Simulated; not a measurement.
**A trial form of Cs₃TlN₂**

The calculation used DFT PBE, scalar-relativistic, plane waves, PAW. Cutoff 420 eV, Gaussian smearing, Γ-centred meshes. Cell and atoms relax first on a coarse mesh, the cell is then made exact in the group found at 0.06 to 0.08 Å, and last on a converged mesh; the steps can't lower the symmetry of their start. No spin polarisation.

Recipe of this trial structure of Cs₃TlN₂: random cell by space group and Wyckoff sites (R3m, No. 160). Lengths were set from tabulated atomic sizes, so they are only a guess.

```cif
data_structure
_symmetry_space_group_name_H-M 'R3m:H'
_symmetry_Int_Tables_number 160
_cell_length_a 7.6133
_cell_length_b 7.6133
_cell_length_c 14.5273
_cell_angle_alpha 90.000
_cell_angle_beta 90.000
_cell_angle_gamma 120.000
_cell_volume 729.23
loop_
_atom_site_label
_atom_site_type_symbol
_atom_site_symmetry_multiplicity
_atom_site_Wyckoff_symbol
_atom_site_fract_x
_atom_site_fract_y
_atom_site_fract_z
_atom_site_occupancy
Cs1 Cs 9 b 0.15988 0.84012 0.89421 1
Tl1 Tl 3 a 0.33333 0.66667 0.75025 1
N1 N 3 a 0.33333 0.66667 0.44345 1
N2 N 3 a 0.33333 0.66667 0.32281 1
```

Formation energies are uncorrected and refer to the elements' standard structures at the same level (N₂ as a molecule).

Task: Which structure results?

Result: The symmetry goes from R3m (No. 160) to R-3m (No. 166). The volume per atom grows by 93.4 %, from 40.5 to 78.4 Å³. The shortest distance goes from 1.75 Å (N–N) to 1.11 Å (N–N). The end is written in a standard setting, so origin, axes and order of atoms can differ from the start's. Conventional cell: a = 10.968 Å, c = 13.541 Å. Cs is surrounded by 2 Tl at 3.89 Å; around Tl lie 6 Cs at 3.89 Å; around N lies 1 N at 1.11 Å.

```yaml
crystal:
  lattice:
    - [5.48387, 3.16611, 4.51358]
    - [-5.48387, 3.16611, 4.51358]
    - [0.00000, -6.33223, 4.51358]
  atoms:
    - { symbol: Cs, position: [0.00000, 0.50000, 0.00000] }
    - { symbol: Cs, position: [0.00000, 0.00000, 0.50000] }
    - { symbol: Cs, position: [0.50000, 0.00000, 0.00000] }
    - { symbol: Tl, position: [0.00000, 0.00000, 0.00000] }
    - { symbol: N, position: [0.54085, 0.54085, 0.54085] }
    - { symbol: N, position: [0.45915, 0.45915, 0.45915] }
```

Task: Give its energy and gap.

Result: The formation energy is +0.06 eV/atom and the gap on the 6×6×6 mesh of the 6-atom cell is 0 eV (a metal).

A positive value: parting into the elements would lower its energy.

The last run used Gaussian smearing of 0.10 eV. Spin–orbit coupling, which can matter for Tl, is left out. A later test with randomly moved atoms ended 3 meV/atom lower, in P1 at a loose tolerance, which is no clear verdict on its stability.

Time and hardware: 3 of the runs behind this (PBE cell relaxation; inputs of 6 atoms) needed 28 s to 4.7 min of wall time each, on one thread of Intel Xeon 6975P-C (Granite Rapids). Launch command: `dft run input.yaml --threads 1 --pin off --max-ram 2560MiB --backend cpu --events-out ev --progress --plain --runs-dir out`. The hosts were shared, and the program was a development build.
